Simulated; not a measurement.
The calculation used DFT PBE, scalar-relativistic, plane waves, PAW. Settings: cutoff 420 eV, Γ-centred meshes spaced at most about 0.3 Å⁻¹, and about 0.25 Å⁻¹ or finer for metals (2π included), Gaussian smearing. No spin polarisation in the final relaxations.

All energies are static (0 K, no zero-point motion).

Two forms of AlB3Sb4 were relaxed alike.

1.

Space group P3m1 (No. 156). a = 3.842 Å, b = 3.842 Å, c = 13.066 Å, α = 90.00°, β = 90.00°, γ = 120.00°
| atom | site | symmetry | x | y | z |
| --- | --- | --- | --- | --- | --- |
| Al | 1b | 3m. | 0.3333 | 0.6667 | 0.0057 |
| B | 1c | 3m. | 0.6667 | 0.3333 | 0.2681 |
| B | 1c | 3m. | 0.6667 | 0.3333 | 0.7332 |
| B | 1b | 3m. | 0.3333 | 0.6667 | 0.5009 |
| Sb | 1c | 3m. | 0.6667 | 0.3333 | 0.4446 |
| Sb | 1c | 3m. | 0.6667 | 0.3333 | 0.9089 |
| Sb | 1b | 3m. | 0.3333 | 0.6667 | 0.2115 |
| Sb | 1b | 3m. | 0.3333 | 0.6667 | 0.6773 |

2.

Space group I-42m (No. 121). a = 5.536 Å, b = 5.536 Å, c = 10.986 Å, α = 90.00°, β = 90.00°, γ = 90.00°
| atom | site | symmetry | x | y | z |
| --- | --- | --- | --- | --- | --- |
| Al | 2a | -42m | 0.0000 | 0.0000 | 0.0000 |
| B | 2b | -42m | 0.5000 | 0.5000 | 0.0000 |
| B | 4d | -4.. | 0.0000 | 0.5000 | 0.2500 |
| Sb | 8i | ..m | 0.2264 | 0.2264 | 0.3669 |

Problem. Which is lower in energy, and by how much?

Solution. Cell 2 is lower, by 19 meV/atom. Cell 1 has Al and B ordered on wurtzite sites, space group P3m1 (No. 156), 20.9 Å³/atom and no gap on its mesh; cell 2 has Al and B ordered on zinc blende sites, space group I-42m (No. 121), 21.0 Å³/atom and a gap of 0.30 eV. Even the lower one lies +0.36 eV/atom against the reference forms of the elements (uncorrected), so neither is stable at this level. In cell 1, Al is surrounded by 4 Sb at 2.55–2.69 Å; B on its first site is surrounded by 4 Sb at 2.31–2.34 Å; Sb on its first site is surrounded by 4 B at 2.31–2.34 Å; 5 more sites not described. In cell 2, Al is surrounded by 4 Sb at 2.59 Å; B on a site of symmetry -42m has 4 Sb at 2.30 Å; around Sb lie 3 B at 2.30–2.35 Å and 1 Al at 2.59 Å; 1 more site not described. Both come from invented guesses.

Spin–orbit coupling, which can matter for Sb, is left out. Kohn–Sham gaps at this level usually fall short of measured ones. The missing spin–orbit coupling can work the other way here. Cells relaxed within their symmetry can be saddle points.

The lower energy of cell 2 probably comes from how the size mismatch between Al and B is accommodated. In cell 1, Al fills a whole layer that must share its in-plane lattice constant with three B layers, and its bonds to Sb split into 2.55–2.69 Å. In cell 2, Al is dispersed, every Sb has the same mix of neighbours, and the Sb positions can shift to give short B–Sb and longer Al–Sb bonds. Because the two cells differ in cation order as well as stacking, the 19 meV/atom is not a measure of zinc blende against wurtzite.

Al and B are isovalent, so both cells have the octet count of a III–V semiconductor. The missing gap in cell 1 therefore points to band overlap, not to a surplus or lack of electrons, and may be an artefact of the functional. The positive energy against the elements fits the strong bonding in elemental boron, which the poorly matched, weakly polar B–Sb bonds hardly repay.

Run times: of two of the runs behind this (PBE cell relaxation; inputs of 8 atoms), the shorter needed 6.3 min of wall time and the longer 8.6 min, on one thread of Intel Xeon at 2.5 GHz (Skylake/Cascade Lake). Launch command: `dft run input.yaml --threads 1 --pin off --max-ram 2560MiB --backend cpu --events-out ev --progress --plain --runs-dir out`. The hosts were shared, so the times are rough. The program was a development build.
